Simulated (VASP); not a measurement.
# Co2Si12H (an interface model) in VASP: relaxation of the atoms with PBE+D3(BJ)

Aim: the relaxation of the atoms of Co2Si12H (an interface model) with PBE+D3(BJ).

Program: VASP 6.6.1. These are calculated values, not measurements. Logs are shortened: lines on timing, memory, paths and dates and some standing lists are left out, and cuts for length are marked.

### Step 1. The structure

The cell holds a interface, 15 atoms: a = 3.832 Å, b = 3.832 Å, c = 30.340 Å, α = 90.00°, β = 90.00°, γ = 120.00°.

The cell was built by a generator and needn't be a form met in nature.

### Step 2. Relaxation of the atoms, PBE+D3(BJ)

INCAR

```
PREC = Accurate
ENCUT = 520
EDIFF = 1E-6
ISMEAR = 1
SIGMA = 0.1
LREAL = F
LASPH = T
NELM = 120
ALGO = Fast
ISIF = 2
LWAVE = F
LCHARG = F
LDIPOL = T
IDIPOL = 3
DIPOL = 0.5 0.5 0.526
GGA = PE
IVDW = 12
IBRION = 2
NSW = 90
EDIFFG = -0.02
```

KPOINTS

```
Automatic mesh
0
Gamma
  10 10 1
```

POSCAR

```
Co2Si12H
1.0
    3.8324339100      0.0000000000      0.0000000000
   -1.9162169100      3.3189851700      0.0000000000
    0.0000000000      0.0000000000     30.3404233700
Si Co H
12 2 1
Direct
    0.0000000000      0.0000000000      0.2471949700
    0.6666670000      0.3333330000      0.2729789200
    0.6666670000      0.3333330000      0.3503307600
    0.3333330000      0.6666670000      0.3761147100
    0.3333330000      0.6666670000      0.4534665600
    0.0000000000      0.0000000000      0.4792505100
    0.0000000000      0.0000000000      0.5565990700
    0.6666670000      0.3333330000      0.5823830200
    0.6666670000      0.3333330000      0.6548935400
    0.0000000000      1.0000000000      0.7040103700
    0.3333340000      0.6666660000      0.7531272000
    0.6666670000      0.3333330000      0.8022440300
    0.3333340000      0.6666660000      0.6794519500
    0.0000000000      1.0000000000      0.7776856100
    0.0000000000      0.0000000000      0.1977559700
```

Potentials or basis: VASP PAW PBE potentials, release 64 (Si, Co, H).

Command:

```
$ cat potpaw_PBE.64/Si/POTCAR potpaw_PBE.64/Co/POTCAR potpaw_PBE.64/H/POTCAR > POTCAR
$ mpirun -np 1 vasp_std > vasp.out
```

OUTCAR:

```text
PREC = Accurate
   ENCUT = 520
   EDIFF = 1E-6
   ISMEAR = 1
   LREAL = F
   LASPH = T
   NELM = 120
   ISIF = 2
   GGA = PE
   IVDW = 12
   IBRION = 2
   NSW = 90
   EDIFFG = -0.02
 IVDW          = 12

 ion  position               nearest neighbor table
   1  0.000  0.000  0.247-  15 1.50   2 2.35   2 2.35   2 2.35
   2  0.667  0.333  0.273-   1 2.35   1 2.35   1 2.35   3 2.35
   3  0.667  0.333  0.350-   4 2.35   4 2.35   4 2.35   2 2.35
   4  0.333  0.667  0.376-   3 2.35   3 2.35   3 2.35   5 2.35
   5  0.333  0.667  0.453-   6 2.35   6 2.35   6 2.35   4 2.35
   6  0.000  0.000  0.479-   7 2.35   5 2.35   5 2.35   5 2.35
   7  0.000  0.000  0.557-   6 2.35   8 2.35   8 2.35   8 2.35
   8  0.667  0.333  0.582-   9 2.20   7 2.35   7 2.35   7 2.35
   9  0.667  0.333  0.655-   8 2.20  13 2.33  13 2.33  13 2.33  10 2.67  10 2.67  10 2.67
  10  0.000  0.000  0.704-  14 2.24  13 2.33  13 2.33  13 2.33   9 2.67  11 2.67  11 2.67   9 2.67
                             9 2.67  11 2.67
  11  0.333  0.667  0.753-  13 2.24  14 2.33  14 2.33  14 2.33  12 2.67  10 2.67  10 2.67  12 2.67
                            12 2.67  10 2.67
  12  0.667  0.333  0.802-  14 2.33  14 2.33  14 2.33  11 2.67  11 2.67  11 2.67
  13  0.333  0.667  0.679-  11 2.24   9 2.33  10 2.33  10 2.33   9 2.33   9 2.33  10 2.33
  14  0.000  0.000  0.778-  10 2.24  11 2.33  11 2.33  12 2.33  12 2.33  12 2.33  11 2.33
  15  0.000  0.000  0.198-   1 1.50

  LATTYP: Found a hexagonal cell.
 ALAT       =     3.8324339100
 C/A-ratio  =     7.9167505774

  Lattice vectors:

 A1 = (   3.8324339100,   0.0000000000,   0.0000000000)
 A2 = (  -1.9162169100,   3.3189851700,   0.0000000000)
 A3 = (   0.0000000000,   0.0000000000,  30.3404233700)

Analysis of symmetry for initial positions (statically):
=====================================================================
 Subroutine PRICEL returns:
 Original cell was already a primitive cell.

 Routine SETGRP: Setting up the symmetry group for a
 hexagonal supercell.

 Subroutine GETGRP returns: Found  6 space group operations
 (whereof  6 operations were pure point group operations)
 out of a pool of 24 trial point group operations.

The static configuration has the point symmetry C_3v.

Analysis of symmetry for dynamics (positions and initial velocities):
=====================================================================
 Subroutine PRICEL returns:
 Original cell was already a primitive cell.

 Routine SETGRP: Setting up the symmetry group for a
 hexagonal supercell.

 Subroutine GETGRP returns: Found  6 space group operations
 (whereof  6 operations were pure point group operations)
[... 154 lines left out ...]
 maximum number of plane-waves:     10461
 NGX is ok and might be reduce to    30
   NGX = 15   NGY = 15   NGZ =113

 dipolmoment           0.000000      0.000000     -0.030010 electrons x Angstroem

--------------------------------------- Ionic step        1  -------------------------------------------

 number of electron      66.9999997 magnetization

 Free energy of the ion-electron system (eV)
  ---------------------------------------------------
  ext. energy  EPLUGINS =         0.00000000
  ---------------------------------------------------
  free energy    TOTEN  =       -83.13628173 eV

  energy without entropy =      -83.13225147  energy(sigma->0) =      -83.13493831

------------------------ aborting loop because EDIFF is reached ----------------------------------------

 vacuum level on the upper side and lower side of the slab       (xc-potential included)        -0.040        -0.375

 Edisp (eV)   -4.43536

 E8    (eV) :    -1.8784

  FORCE on cell =-STRESS in cart. coord.  units (eV):
  Direction    XX          YY          ZZ          XY          YZ          ZX
  --------------------------------------------------------------------------------------
  -------------------------------------------------------------------------------------
  Total      -4.13598    -4.13598     1.49124    -0.00000    -0.00000    -0.00000
  in kB     -17.17068   -17.17068     6.19093    -0.00000    -0.00000    -0.00000
  external pressure =       -9.38 kB  Pullay stress =        0.00 kB
[... 136 lines left out ...]
  FREE ENERGIE OF THE ION-ELECTRON SYSTEM (eV)
  ---------------------------------------------------
  free  energy   TOTEN  =       -87.8345240718 eV

  energy  without entropy=      -87.8338958339  energy(sigma->0) =      -87.83431466

[... ionic steps 4 to 25 ...]

--------------------------------------- Ionic step       26  -------------------------------------------

 number of electron      66.9999998 magnetization

------------------------ aborting loop because EDIFF is reached ----------------------------------------
[... 101 lines left out ...]
--------------------------------------- Ionic step       28  -------------------------------------------

 number of electron      66.9999997 magnetization

 dipolmoment           0.000000      0.000000      0.037196 electrons x Angstroem

 Free energy of the ion-electron system (eV)
  ---------------------------------------------------
  ext. energy  EPLUGINS =         0.00000000
  ---------------------------------------------------
  free energy    TOTEN  =       -83.46147171 eV

  energy without entropy =      -83.45718218  energy(sigma->0) =      -83.46004187

 E-fermi :   2.7704     XC(G=0):  -6.8485

 val. band max:        2.7609467758   @ k =   0.2000   0.1000   0.0000
 cond. band min:       2.7888101257   @ k =   0.1000   0.0000   0.0000
 fundamental gap:      0.0278633499
 Fermi energy:         2.7704148617

 k-point     1 :       0.0000    0.0000    0.0000
  band No.  band energies     occupation
      1     -10.0609      2.00000
      2      -9.3275      2.00000
      3      -8.9466      2.00000
      4      -8.4318      2.00000
      5      -7.9576      2.00000
      6      -7.4438      2.00000
[... 605 lines left out ...]
     40       5.8877      0.00000
     41       5.9147      0.00000

------------------------ aborting loop because EDIFF is reached ----------------------------------------

 vacuum level on the upper side and lower side of the slab       (xc-potential included)         0.251        -0.268

 Edisp (eV)   -4.48272

 E8    (eV) :    -1.8999

  FORCE on cell =-STRESS in cart. coord.  units (eV):
  Direction    XX          YY          ZZ          XY          YZ          ZX
  --------------------------------------------------------------------------------------
  -------------------------------------------------------------------------------------
  Total      -0.37114    -0.37114    -0.27122    -0.00000     0.00000    -0.00000
  in kB      -1.54082    -1.54082    -1.12599    -0.00000     0.00000    -0.00000
  external pressure =       -1.40 kB  Pullay stress =        0.00 kB
[... 30 lines left out ...]
  FREE ENERGIE OF THE ION-ELECTRON SYSTEM (eV)
  ---------------------------------------------------
  free  energy   TOTEN  =       -87.9441928494 eV

  energy  without entropy=      -87.9399033184  energy(sigma->0) =      -87.94276301

 reached required accuracy - stopping structural energy minimisation

 vacuum level on the upper side and lower side of the slab         7.679         7.149
```

CONTCAR:

```text
Co2Si12H
   1.00000000000000
     3.8324339100000002    0.0000000000000000    0.0000000000000000
    -1.9162169099999999    3.3189851699999999    0.0000000000000000
     0.0000000000000000    0.0000000000000000   30.3404233699999999
  Si              Co              H
    12     2     1
Direct
     0.0000000000000000    0.0000000000000000    0.2484547720888678
     0.6666669999999968    0.3333330000000032    0.2737204318454510
[... 19 lines left out ...]
  0.00000000E+00  0.00000000E+00  0.00000000E+00
  0.00000000E+00  0.00000000E+00  0.00000000E+00
  0.00000000E+00  0.00000000E+00  0.00000000E+00
  0.00000000E+00  0.00000000E+00  0.00000000E+00
  0.00000000E+00  0.00000000E+00  0.00000000E+00
  0.00000000E+00  0.00000000E+00  0.00000000E+00
  0.00000000E+00  0.00000000E+00  0.00000000E+00
  0.00000000E+00  0.00000000E+00  0.00000000E+00
  0.00000000E+00  0.00000000E+00  0.00000000E+00
  0.00000000E+00  0.00000000E+00  0.00000000E+00
```

It took 1.9 h on 1 thread of Intel Xeon Platinum 8488C (Sapphire Rapids), shared host; peak memory 0.67 GiB.

Results:

```yaml
Free_energy: -87.9442 eV
Energy_gained_by_relaxing: 24.8 meV/atom
Ionic_steps: 28
Largest_force_after_relaxing: 0.018 eV/Å
Band_gap_on_the_k_mesh: none (metal or under the smearing width)
Dispersion_energy_per_atom: -0.299 eV
```

Forces in eV/Å, atoms in the order of the input:
```
Si   0.000  0.000  0.010
Si   0.000  0.000  0.013
Si   0.000  0.000  0.015
Si   0.000  0.000 -0.012
Si   0.000  0.000 -0.012
Si   0.000  0.000 -0.018
Si   0.000  0.000  0.011
Si   0.000  0.000  0.016
Si   0.000  0.000 -0.002
Si   0.000  0.000 -0.007
Si   0.000  0.000 -0.008
Si   0.000  0.000  0.011
Co   0.000  0.000 -0.017
Co   0.000  0.000  0.002
H    0.000  0.000 -0.003
```

Step by step:
```
step  energy change (eV)  largest force (eV/Å)  pressure (GPa)
   1              0.0000                2.6182           -0.94
   2             -0.2619                0.6503           -1.04
   3             -0.2629                0.7698           -1.03
   4             -0.3137                0.5075           -0.88
   5             -0.3326                0.3841           -0.71
   6             -0.3553                0.1996           -0.58
   7             -0.3557                0.2613           -0.55
   8             -0.3621                0.1652           -0.40
   9             -0.3621                0.1653           -0.42
  10             -0.3654                0.0869           -0.39
  11             -0.3657                0.1026           -0.36
  12             -0.3672                0.0615           -0.36
  13             -0.3681                0.0993           -0.33
  14             -0.3693                0.0560           -0.33
  15             -0.3696                0.0694           -0.32
  16             -0.3702                0.0597           -0.32
  17             -0.3703                0.0667           -0.31
  18             -0.3707                0.0391           -0.30
  19             -0.3707                0.0526           -0.28
  20             -0.3711                0.0401           -0.28
  21             -0.3712                0.0483           -0.28
  22             -0.3716                0.0418           -0.25
  23             -0.3718                0.0461           -0.22
  24             -0.3717                0.1100           -0.18
  25             -0.3718                0.0636           -0.22
  26             -0.3721                0.0544           -0.19
  27             -0.3723                0.0568           -0.14
  28             -0.3725                0.0177           -0.14
```

Final structure:
```
CELL_PARAMETERS angstrom
3.83243 0.00000 0.00000
-1.91622 3.31899 0.00000
0.00000 0.00000 30.34042
ATOMIC_POSITIONS crystal
Si 0.00000 0.00000 0.24845
Si 0.66667 0.33333 0.27372
Si 0.66667 0.33333 0.35111
Si 0.33333 0.66667 0.37707
Si 0.33333 0.66667 0.45448
Si 0.00000 0.00000 0.48027
Si 0.00000 0.00000 0.55755
Si 0.66667 0.33333 0.58310
Si 0.66667 0.33333 0.66047
Si 0.00000 0.00000 0.69984
Si 0.33333 0.66667 0.75346
Si 0.66667 0.33333 0.79534
Co 0.33333 0.66667 0.67873
Co 0.00000 0.00000 0.77499
H 0.00000 0.00000 0.19891
```
